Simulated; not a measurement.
# RbGeN (Imm2): single point with PBE

Aim: the single point of RbGeN with PBE.

Everything below comes from runs of the program. Logs are shortened: lines on timing, memory, paths and dates and some standing lists are left out, and cuts for length are marked.

## Step 1: The cell of the first run

The structure is orthorhombic, space group Imm2 (No. 44). Conventional cell: a = 4.867 Å, b = 5.070 Å, c = 12.763 Å, α = 90.00°, β = 90.00°, γ = 90.00°. Rb (site symmetry mm2) has 2 N at 3.06 Å as nearest neighbours. Around Rb (site symmetry mm2) lie 2 N at 2.98 Å. Ge (site symmetry mm2) has 1 N at 1.73 Å as nearest neighbours. Around Ge (site symmetry mm2) lie 1 N at 1.73 Å. N (site symmetry mm2) is surrounded by 1 Ge at 1.73 Å. N (site symmetry mm2) has 1 Ge at 1.73 Å as nearest neighbours.

The cell was built by a generator and needn't be a form met in nature.

## Step 2: Single point, PBE (strained by -4 %)

The input, input.yaml:

```yaml
crystal:
  lattice:
    - [-2.433456, 2.53485, 6.38172]
    - [2.433456, -2.53485, 6.38172]
    - [2.433456, 2.53485, -6.38172]
  atoms:
    - { symbol: Rb, position: [0.55039, 0.55039, 0.0] }
    - { symbol: Rb, position: [0.30039, 0.80039, 0.5] }
    - { symbol: Ge, position: [0.02994, 0.02994, 0.0] }
    - { symbol: Ge, position: [0.77994, 0.27994, 0.5] }
    - { symbol: "N", position: [0.16558, 0.16558, 0.0] }
    - { symbol: "N", position: [0.91558, 0.41558, 0.5] }
hamiltonian:
  xc: pbe
  pseudopotentials: { kind: paw }
kpoints:
  mp_grid: { grid: [6, 6, 6] }
scf:
  occupations: { method: fermi_dirac, width: 0.05 }
output:
  forces: true
  stress: true
  eigenvalues: true
  write_density: true
  write_potential: true
  elf: true
  volumetric_format: npy
```

Potentials or basis: built-in PAW.

Started as:

```bash
dft run input.yaml --threads 2 --pin off --max-ram 5632MiB --backend cpu --events-out ev --progress --plain --runs-dir out
```

Output:

```text
Warning: RAYON_NUM_THREADS=2 ignored (pool sized by the plan → 2); use --threads N
Engine: dft, aarch64-unknown-linux-gnu
Pseudopotentials: kind: paw
Pseudopotential: Rb, paw, valence charge 9, recommended cutoff 420 eV (normal), Rb.paw
Pseudopotential: Ge, paw, valence charge 14, recommended cutoff 420 eV (normal), Ge.paw
Pseudopotential: N, paw, valence charge 5, recommended cutoff 420 eV (normal), N.paw
Functional definition: PBE
  parameter kappa = 0.804
  parameter beta = 0.06672455060314922
  exchange = pbe_x(kappa = kappa, mu = beta*pi^2/3)
  correlation = pbe_c(beta = beta)
Crystal: 6 atoms, lattice volume = 157.461 Å³
Basis set: ecut = 420 eV, 3069 PW (Γ), exchange–correlation on 100×100×100 points (8 copies of the dense FFT grid, shifted against one another)
Bands: 34, of which v1, the nominal top of the filled ones, is band 28 counted from 1 (27 counted from 0)
Symmetry: 4 space group operations
Space group: Imm2 (ITA 44), of the structure as read, at distance tolerance 5.4e-5 Å
k-points: 46 of 216 (time reversal used)
Non-local potential: Rb, projectors of the file, l = 0: 3, l = 1: 2, l = 2: 2
Non-local potential: Ge, projectors of the file, l = 0: 2, l = 1: 2, l = 2: 3, l = 3: 1
Non-local potential: N, projectors of the file, l = 0: 2, l = 1: 2, l = 2: 1
PAW form: soft (Blöchl's): semilocal exchange-correlation on the pseudo side does not see the compensation charge
PAW one-centre angular grid: Rb, 110 points (default); XC on 64 Gauss nodes
PAW one-centre angular grid: Ge, 590 points (default); XC on 64 Gauss nodes
PAW one-centre angular grid: N, 110 points (default); XC on 64 Gauss nodes
Initial density: superposition of atomic densities (neutral atoms: chi_scale 0, normalization atom), corrected by the library's trained network
Initial wavefunctions: pseudopotential atomic-orbital guess
Functional: x = pbe(κ = 0.804, μ = 0.2195149727645171), c = pbe(β = 0.06672455060314922)
SCF iter   1: F=—  HF=-15890.646178 eV  |F-HF|=—  |Δ(HF+E_count)|=         —  Δρ=5.05e-3  dr2=6.37e-2  ethr=1.77e-3  ⟨swp⟩=7.2  Hψ=7142  notcnv=0
preconditioner: auto → Resta (q_TF=auto, 2.296 Å⁻¹)  ε∞=3.6  [insulator: Δε(μ)=1.384 eV  Ē_g=10.310 eV  σ=0.050 eV  W_gap=1.00  n_scr=32 (ndim 8)  ℏωp=16.7 eV  f_vac=0.039  D(μ)=0.00/eV (n_scr^D=0)  ε∞_Penn≈3.6]
SCF iter   2: F=—  HF=-15890.640395 eV  |F-HF|=—  |Δ(HF+E_count)|=   5.78e-3  Δρ=3.91e-3  dr2=2.74e-2  ethr=1.14e-4  ⟨swp⟩=2.0  Hψ=2879  notcnv=0  defer=10
SCF iter   3: F=—  HF=-15890.636493 eV  |F-HF|=—  |Δ(HF+E_count)|=   3.90e-3  Δρ=1.35e-3  dr2=4.22e-3  ethr=4.89e-5  ⟨swp⟩=2.0  Hψ=2461  notcnv=0  defer=10
SCF iter   4: F=—  HF=-15890.636197 eV  |F-HF|=—  |Δ(HF+E_count)|=   2.96e-4  Δρ=3.97e-4  dr2=3.99e-4  ethr=7.54e-6  ⟨swp⟩=2.0  Hψ=1918  notcnv=0  defer=10
SCF iter   5: F=—  HF=-15890.636198 eV  |F-HF|=—  |Δ(HF+E_count)|=   3.29e-7  Δρ=2.44e-4  dr2=1.47e-4  ethr=7.12e-7  ⟨swp⟩=2.1  Hψ=2024  notcnv=0  defer=10
SCF iter   6: F=—  HF=-15890.636204 eV  |F-HF|=—  |Δ(HF+E_count)|=   6.69e-6  Δρ=8.86e-5  dr2=1.56e-5  ethr=2.63e-7  ⟨swp⟩=2.8  Hψ=2623  notcnv=0  defer=10
SCF iter   7: F=—  HF=-15890.636110 eV  |F-HF|=—  |Δ(HF+E_count)|=   9.39e-5  Δρ=3.61e-5  dr2=2.04e-6  ethr=2.78e-8  ⟨swp⟩=2.0  Hψ=2746  notcnv=0  defer=10
SCF iter   8: F=—  HF=-15890.636111 eV  |F-HF|=—  |Δ(HF+E_count)|=   8.86e-7  Δρ=8.72e-6  dr2=1.65e-7  ethr=3.64e-9  ⟨swp⟩=2.0  Hψ=2750  notcnv=0  defer=10
SCF iter   9: F=-15890.636111 eV  HF=-15890.636111 eV  |F-HF|=2.87e-10  |Δ(HF+E_count)|=   1.81e-7  Δρ=3.27e-6  dr2=1.91e-8  ethr=1.79e-10  ⟨swp⟩=11.4  Hψ=11353  notcnv=0
SCF 1 converged in 9 iterations: F = -15890.636111 eV  dr2 = 1.91e-8
SCF converged after 9 iterations
Free energy (F): -15890.636111 eV
Harris-Foulkes:  -15890.636111 eV  (|F-HF|=2.87e-10)
Internal energy: -15890.636111 eV  (E = F + TS)
E sigma→0 (E₀):  -15890.636111 eV
Entropy (-TS):   -0.000000 eV (-0.000 meV/atom)
Fermi energy:    5.529547 eV
--- Per-component energies (eV) ---
  E_band       = -527.783771
  E_kinetic    = 856.624967
  E_local      = -7144.824490  (includes V_loc(G=0)·N_el)
  E_nonlocal   = 1272.437574
  E_hartree    = 2882.421612
  E_xc         = -529.609779
  E_vxc        = -551.329797  (∫ρ·V_xc dr)
  E_paw        = -9522.896618  (= ΣΔE_a)
  E_vpaw       = -725.529604  (= ΣTr[D̂ρ^β])
  E_aug_tail   = 0.000791  (compensation charges beyond the density's cutoff)
  E_ewald      = -3704.790169
  E_smearing   = -0.000000  (= −TS)
  E_closure    = -0.000000  (closes the sum)
  Σ components = -15890.636111   (vs F -15890.636111, Δ=0.00e0)
--- Forces (eV/Å), atoms counted from 1 ---
  atom   1  Rb     0.00000000    -0.00000000     0.06596790
  atom   2  Rb    -0.00000000     0.00000000     0.03923039
  atom   3  Ge    -0.00000000     0.00000000    -0.10064296
  atom   4  Ge    -0.00000000    -0.00000000    -0.12053316
  atom   5  N      0.00000000     0.00000000     0.02507723
  atom   6  N      0.00000000     0.00000000     0.09090197
  max |Σ_I F_I| component: 1.37e-6 eV/Å
--- Stress (GPa, compression-positive) ---
        0.955480       0.000000      -0.000000
        0.000000       0.634633       0.000000
       -0.000000       0.000000       0.529313
  P = ⅓ Tr σ = 0.7065 GPa (7.065 kbar)
--- Band table (eV; the first three rows and the last of 46) ---
  k-point 0: bands = ["-21.9461", "-21.8139", "-18.6878", "-18.6822", "-18.6413", "-18.6353", "-18.6345", "-18.5954", "-18.5361", "-18.5067", "-18.4827", "-18.4621", "-8.5763", "-8.1483", "-6.2197", "-6.1185", "-6.0327", "-5.9817", "-5.8730", "-5.8069", "-1.7454", "0.0444", "2.7491", "2.8462", "2.8858", "3.5055", "3.6686", "4.5271", "7.5472", "7.5620", "8.0333", "8.6096", "8.8422", "9.0977"]
  k-point 1: bands = ["-21.9438", "-21.8138", "-18.6877", "-18.6822", "-18.6412", "-18.6353", "-18.6346", "-18.5955", "-18.5361", "-18.5067", "-18.4828", "-18.4621", "-8.5767", "-8.1617", "-6.2561", "-6.1426", "-6.0454", "-5.9522", "-5.8464", "-5.8130", "-1.6008", "-0.1152", "2.5258", "2.5551", "3.0355", "3.5638", "3.7588", "4.7233", "6.7940", "7.0909", "8.4358", "8.7113", "9.0151", "9.4865"]
  k-point 2: bands = ["-21.9392", "-21.8138", "-18.6874", "-18.6820", "-18.6409", "-18.6351", "-18.6344", "-18.5956", "-18.5361", "-18.5066", "-18.4830", "-18.4622", "-8.5160", "-8.2199", "-6.2672", "-6.2113", "-6.0783", "-5.9315", "-5.8650", "-5.8094", "-1.3504", "-0.5484", "2.3718", "2.3884", "3.2389", "3.5739", "4.1182", "4.7995", "6.4306", "6.9568", "8.0350", "8.5995", "9.6858", "10.0283"]
  k-point 45: bands = ["-21.9415", "-21.8186", "-18.6879", "-18.6822", "-18.6425", "-18.6345", "-18.6341", "-18.5954", "-18.5362", "-18.5069", "-18.4825", "-18.4621", "-8.4319", "-8.3404", "-6.1445", "-6.0994", "-6.0597", "-5.9202", "-5.9134", "-5.8457", "-1.0807", "-0.9177", "2.7352", "2.7525", "3.6877", "3.8394", "3.8802", "3.9501", "6.7418", "6.8756", "8.1385", "8.3262", "9.2800", "9.3186"]
```

It took 18 s on 2 threads of Arm Neoverse V2, shared host; peak memory 0.53 GiB.

Results:

| Quantity | Value |
| --- | --- |
| Free energy | -15890.6361 eV |
| Pressure | 0.7 GPa |
| Largest force | 0.121 eV/Å |
| Band gap on the k mesh | 1.39 eV, indirect (least direct gap 1.57 eV) |

Forces on the atoms (eV/Å):
```
Rb   0.000  0.000  0.066
Rb   0.000  0.000  0.039
Ge   0.000  0.000 -0.101
Ge   0.000  0.000 -0.121
N    0.000  0.000  0.025
N    0.000  0.000  0.091
```

A k mesh can miss the band edges.
